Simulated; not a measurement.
Crystal: TaP.

```xyz
2
Lattice="0.0000 2.7867 2.7867 2.7867 0.0000 2.7867 2.7867 2.7867 0.0000" Properties=species:S:1:pos:R:3 pbc="T T T"
Ta    0.0000    0.0000    0.0000
P     4.1801    4.1801    4.1801
```

The cell was built by a generator and needn't be a form met in nature.

Program: an electronic-structure code. Alike in all runs: task single point; potentials or basis built-in PAW; no spin polarisation; cell as given; k mesh 4 × 4 × 4; cutoff (eV) 420; smearing fermi-dirac 0.05 eV; the mesh is coarse, so values aren't converged. Hardware: 1 × NVIDIA H100 80GB HBM3 with 2 threads of AMD EPYC 7R13 Processor (Zen 3), with other jobs on the host.

Question: Order these runs on this cell by their wall time, lowest first.
A. level HSE06 form with a typed share of exact exchange; screening (1/Å) 0.2; share of exact exchange 0.25
B. level HF
C. level HSE06 form with a typed share of exact exchange; screening (1/Å) 0.4; share of exact exchange 0.25

Answer: A (5.6 s), C (12 s), B (51 s).

Caveats: all runs use coarse meshes.
